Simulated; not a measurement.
The calculation used an electronic-structure code, DFT PBE, scalar-relativistic, plane waves, PAW. Settings: cutoff 420 eV, Γ-centred meshes spaced at most about 0.3 Å⁻¹, and about 0.25 Å⁻¹ or finer for metals (2π included), Gaussian smearing. No spin polarisation.

These are static total energies at zero pressure.

Two forms of MgCdS4 were relaxed alike.

A.

```
CELL_PARAMETERS angstrom
4.06130 0.00000 0.00000
0.00000 4.06130 0.00000
0.00000 0.00000 7.38392
ATOMIC_POSITIONS crystal
Mg 0.50000 0.50000 0.50000
Cd 0.00000 0.00000 0.00000
S 0.50000 0.00000 0.74116
S 0.00000 0.50000 0.25884
S 0.50000 0.00000 0.25884
S 0.00000 0.50000 0.74116
```

B.

```
CELL_PARAMETERS angstrom
6.01761 0.00000 0.00000
0.00000 6.01761 0.00000
0.00000 0.00000 3.83764
ATOMIC_POSITIONS crystal
Mg 0.00000 0.00000 0.50000
Cd 0.50000 0.50000 0.50000
S 0.67353 0.00000 0.00000
S 0.32647 0.00000 0.00000
S 0.00000 0.32647 0.00000
S 0.00000 0.67353 0.00000
```

Question: Which would you expect to be lower, and how large is the difference?

Answer: A is lower, by 201 meV/atom. A has space group P4/mmm (No. 123), 20.3 Å³/atom and no gap on its mesh; B has space group P4/mmm (No. 123), 23.2 Å³/atom and no gap. Counting S atoms around Cd and Mg (those within 1.25 times the shortest such distance or 1.15 times the sum of covalent radii, 1.27 where that leaves under three; the shortest distance is added where it exceeds 1.18 times the sum of covalent radii), A has Mg 8, Cd 8 and B has Mg 8, Cd 16 from 3.7 Å. B holds S–S pairs (shortest 2.09 Å); in A the shortest S–S distance is 2.87 Å. The denser one is the lower, and pressure would at first widen the difference. In A, Mg has 8 S at 2.70 Å; Cd is surrounded by 8 S at 2.79 Å; S has 2 Mg at 2.70 Å, 2 Cd at 2.79 Å and 4 S at 2.87 Å. In B, around Mg lie 8 S at 2.75 Å, 2 Mg at 3.84 Å and 4 Cd at 4.26 Å; Cd has 16 S at 3.72 Å, 2 Cd at 3.84 Å and 4 Mg at 4.26 Å; around S lie 1 S at 2.09 Å, 2 Mg at 2.75 Å, 2 S at 2.78 Å and 4 Cd at 3.72 Å. Both come from invented guesses.

Cells relaxed within their symmetry can be saddle points.
